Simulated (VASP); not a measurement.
# ZnO: convergence, core levels, initial state

ZnO, P6_3mc (no. 186), 4 atoms in the cell. PBE, core levels, initial state; PAW potentials Zn, O (PBE set). VASP 6.6.1.

Wanted: core level below the reference within 0.02 eV.

POSCAR:
```
ZnO
1.0
    3.2493080000      0.0000000000      0.0000000000
   -1.6246540000      2.8139832727      0.0000000000
    0.0000000000      0.0000000000      5.2057090000
Zn O
2 2
Direct
    0.6666666667      0.3333333333      0.0000000000
    0.3333333333      0.6666666667      0.5000000000
    0.3333333333      0.6666666667      0.8790100000
    0.6666666667      0.3333333333      0.3790100000
```

The series start from ENCUT (eV): 600; k mesh: 6 × 6 × 4; EDIFF (eV): 1e-7; PREC: Accurate; LREAL: no; ALGO: Normal. Each series keeps the choices made before it, and each single choice may use up half of a tolerance.

## ENCUT (eV)

| ENCUT (eV) | Core level below the reference, largest deviation (eV) | SCF iterations | Time (s) |
|---|---|---|---|
| 400 | 0.182 | 17 | 9.3 |
| 500 | 0.019 | 16 | 9.9 |
| 600 | 0.007 | 16 | 20 |
| 700 | 0.006 | 16 | 15 |
| 800 | 0.005 | 16 | 16 |
| 1000 (reference) | 0.000 | 16 | 26 |

## k mesh

| k mesh | Core level below the reference, largest deviation (eV) | SCF iterations | Time (s) |
|---|---|---|---|
| 3 × 3 × 2 | 0.051 | 17 | 7.9 |
| 4 × 4 × 2 | 0.014 | 16 | 7.4 |
| 5 × 5 × 3 | 0.004 | 16 | 8.1 |
| 6 × 6 × 4 | 0.001 | 16 | 20 |
| 7 × 7 × 4 | 0.000 | 16 | 13 |
| 9 × 9 × 5 (reference) | 0.000 | 16 | 18 |

## EDIFF (eV)

| EDIFF (eV) | Core level below the reference, largest deviation (eV) | SCF iterations | Time (s) |
|---|---|---|---|
| 0.0001 | 0.016 | 12 | 9.2 |
| 1e-5 | 0.004 | 13 | 11 |
| 1e-6 | 0.000 | 15 | 11 |
| 1e-7 | 0.000 | 16 | 8.1 |
| 1e-8 (reference) | 0.000 | 18 | 13 |

## PREC

| PREC | Core level below the reference, largest deviation (eV) | SCF iterations | Time (s) |
|---|---|---|---|
| Accurate | 0.000 | 13 | 11 |
| Normal | 0.000 | 13 | 6.6 |

## LREAL

| LREAL | Core level below the reference, largest deviation (eV) | SCF iterations | Time (s) |
|---|---|---|---|
| no | 0.000 | 13 | 6.6 |
| Auto | 0.001 | 13 | 7.4 |

## ALGO

| ALGO | Core level below the reference, largest deviation (eV) | SCF iterations | Time (s) |
|---|---|---|---|
| Normal | 0.000 | 13 | 6.6 |
| Fast | 0.005 | 14 | 6.7 |
| All | 0.003 | 15 | 7.9 |

## Question

The rows run from the loosest to the tightest (no order: PREC, LREAL, ALGO). For each series: choose the loosest value from which every tighter one stays within half of the tolerance; where there is no order, keep the first row unless others stay within half of the tolerance and take at least 30 % less time, and then take the fastest.

## Answer

- ENCUT (eV): 600
- k mesh: 5 × 5 × 3
- EDIFF (eV): 1e-5
- PREC: Normal
- LREAL: no
- ALGO: Normal

- ENCUT (eV): the chosen value ran slower here than the next tighter one.

## All choices together

| Input | Core level below the reference, largest deviation (eV) | Time (s) |
|---|---|---|
| defaults, on a 5 × 5 × 3 mesh (naive) | 0.157 | 2.4 |
| chosen settings | 0.015 | 6.6 |
| reference settings throughout | 0.000 | 52 |

The tolerance is met.

Values of the reference run: Core level below the reference: 997.5, 997.5, 504.9, 504.9 eV below the valence top.

## The input

INCAR:
```
ALGO = Normal
EDIFF = 1E-5
ENCUT = 600
GGA = PE
ICORELEVEL = 1
ISMEAR = 0
KPAR = 4
LASPH = True
LCHARG = False
LREAL = False
LWAVE = False
NELM = 120
PREC = Normal
SIGMA = 0.02
```

KPOINTS:
```
Automatic mesh
0
Gamma
  5 5 3
  0 0 0
```

Commands:
```
cat potpaw_PBE.64/Zn/POTCAR potpaw_PBE.64/O/POTCAR > POTCAR
mpirun -np 4 vasp_std > vasp.out
```

Limits: Levels are depths of Zn 2p, O 1s below the valence top.

The chosen input took VASP 6.6.1 6.6 s on 4 cores (AMD EPYC 7R43 (Zen 3)), a shared host.

## An input that fails: cutoff far too low

It runs to its end, but against the unchanged starting input it is off by 18.236 eV in the core level below the reference.

Changes against the starting input:
```
- ENCUT = 600
+ ENCUT = 150
```
